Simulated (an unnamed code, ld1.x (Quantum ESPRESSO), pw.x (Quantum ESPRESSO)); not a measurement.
**What a changed setting does to a pw.x run (bcc Zr)**

Potential: PAW, ld1.x (Quantum ESPRESSO) 7.5, PBEsol; core [Ar] 3d10, reference 4s2 4p6 4d2 5s2 5p0; waves: 4s (bound): rcut 1.85, rcutus 2.35 bohr; 5s (bound): rcut 1.85, rcutus 2.35 bohr; 4p (bound): rcut 1.90, rcutus 2.40 bohr; 5p (bound, empty): rcut 1.90, rcutus 2.40 bohr; 4d (bound): rcut 2.55, rcutus 2.95 bohr; 4d channel at 2.2 Ry: rcut 2.55, rcutus 2.95 bohr; local part: all-electron potential smoothed inside 2.60 bohr (lloc = -1); core correction: none; augmentation: PSQ, radius 1.95 bohr.

The reference run (k-mesh 13³, cutoffs 40/320 Ry, Fermi–Dirac 0.01 Ry, mixing_beta 0.4, conv_thr 1e-9, no spin) gives -1.49 GPa at 22.176 Å³/atom, where all-electron LAPW gives -0.86 GPa. This run, with its own iteration cap, changes ecutrho/ecutwfc to 1, a wrong or extreme entry chosen on purpose.

```
&control
  calculation='scf', prefix='x', pseudo_dir='./', outdir='./tmp', tstress=.true., disk_io='none'
/
&system
  ibrav=0, nat=1, ntyp=1, ecutwfc=40, ecutrho=40, nbnd=14,
  occupations='smearing', smearing='fd', degauss=0.01
/
&electrons
  conv_thr=1e-09, mixing_beta=0.4, electron_maxstep=70
/
ATOMIC_SPECIES
Zr 1.0 Zr.UPF
CELL_PARAMETERS angstrom
  -1.76986880 1.76986880 1.76986880
  1.76986880 -1.76986880 1.76986880
  1.76986880 1.76986880 -1.76986880
ATOMIC_POSITIONS crystal
Zr 0.0000 0.0000 0.0000
K_POINTS automatic
13 13 13 0 0 0
```

```bash
pw.x < Zr.scf.in > Zr.scf.out
```

Question: How does the run end?

Answer: It stops with "set_cutoff: ecutrho <= ecutwfc?!?".

```
Error in routine set_cutoff (1):
     ecutrho <= ecutwfc?!?
```

The run took about 0.1 s on one core of a shared host (Neoverse-V1, 32 threads, 247 GiB, load 26).
